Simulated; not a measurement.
All numbers below come from an electronic-structure code, DFT PBE, scalar-relativistic, plane waves, PAW. Cutoff 420 eV, Γ-centred meshes of about 0.25 Å⁻¹ or finer for metals and 0.3 Å⁻¹ for insulators (2π included), Gaussian smearing. No spin polarisation.

These are static total energies at zero pressure.

Two relaxed structures of Mg2GeN3:

A.

```yaml
crystal:
  lattice:
    - [3.00323, 0.00000, 0.00000]
    - [-1.50162, 2.60087, 0.00000]
    - [0.00000, 0.00000, 7.72850]
  atoms:
    - { symbol: Mg, position: [0.33333, 0.66667, 0.66742] }
    - { symbol: Mg, position: [0.66667, 0.33333, 0.33258] }
    - { symbol: Ge, position: [0.00000, 0.00000, 0.00000] }
    - { symbol: N, position: [0.33333, 0.66667, 0.14382] }
    - { symbol: N, position: [0.66667, 0.33333, 0.85618] }
    - { symbol: N, position: [0.00000, 0.00000, 0.50000] }
```

B.

```yaml
crystal:
  lattice:
    - [2.62448, -4.55665, 0.00000]
    - [2.62448, 4.55665, 0.00000]
    - [-1.76034, 0.00000, 5.02344]
  atoms:
    - { symbol: Mg, position: [0.00000, 0.00000, 0.50000] }
    - { symbol: Mg, position: [0.33719, 0.66281, 0.50000] }
    - { symbol: Mg, position: [0.66281, 0.33719, 0.50000] }
    - { symbol: Mg, position: [0.50000, 0.50000, 0.00000] }
    - { symbol: Ge, position: [0.16616, 0.83384, 0.00000] }
    - { symbol: Ge, position: [0.83384, 0.16616, 0.00000] }
    - { symbol: N, position: [0.57704, 0.92939, 0.22993] }
    - { symbol: N, position: [0.07061, 0.42296, 0.77007] }
    - { symbol: N, position: [0.42296, 0.07061, 0.77007] }
    - { symbol: N, position: [0.92939, 0.57704, 0.22993] }
    - { symbol: N, position: [0.77360, 0.77360, 0.76710] }
    - { symbol: N, position: [0.22640, 0.22640, 0.23290] }
```

Question: Which form is favoured at zero pressure, and by what margin per atom?

Answer: B is lower, by 14 meV/atom. A has Mg and Ge ordered on rock salt sites, space group P-3m1 (No. 164), 10.1 Å³/atom and no gap on its mesh; B has Mg and Ge ordered on rock salt sites, space group C2/m (No. 12), 10.0 Å³/atom and no gap. In A, Mg is surrounded by 6 N at 2.16–2.27 Å; around Ge lie 6 N at 2.06 Å; around N on a site of symmetry 3m lie 3 Ge at 2.06 Å and 3 Mg at 2.27 Å; 1 more site not described. In B, around Mg on a site of symmetry 2/m lie 6 N at 2.13–2.26 Å; Ge is surrounded by 6 N at 2.06–2.07 Å; N on a site of symmetry 1 is surrounded by 2 Ge at 2.06 Å and 4 Mg at 2.16–2.26 Å; 3 more sites not described. Both come from trial cells of a structure search, whose lowest cell (Cmc2_1, 12.5 Å³/atom) lies 103 meV/atom below the lower of the two.

For metals, differences of a few meV/atom aren't resolved. In P-3m1 an odd number of electrons in the primitive cell allows no gap without spin; a larger cell or a magnetic state could open one. A magnetic state wasn't ruled out in cells without spin, among them P-3m1. Cells relaxed within their symmetry can be saddle points. Some candidate types were left out of the draw beforehand, so a known form may be missing.

Run times: 3 of the runs behind this (PBE cell relaxation; inputs of 6 to 12 atoms) took 14 s to 2.4 min of wall time each, on one thread of Intel Xeon 6975P-C (Granite Rapids). Launch command: `dft run input.yaml --threads 1 --pin off --max-ram 2560MiB --backend cpu --events-out ev --progress --plain --runs-dir out`. The hosts were shared, so the times are rough. The program was a development build.
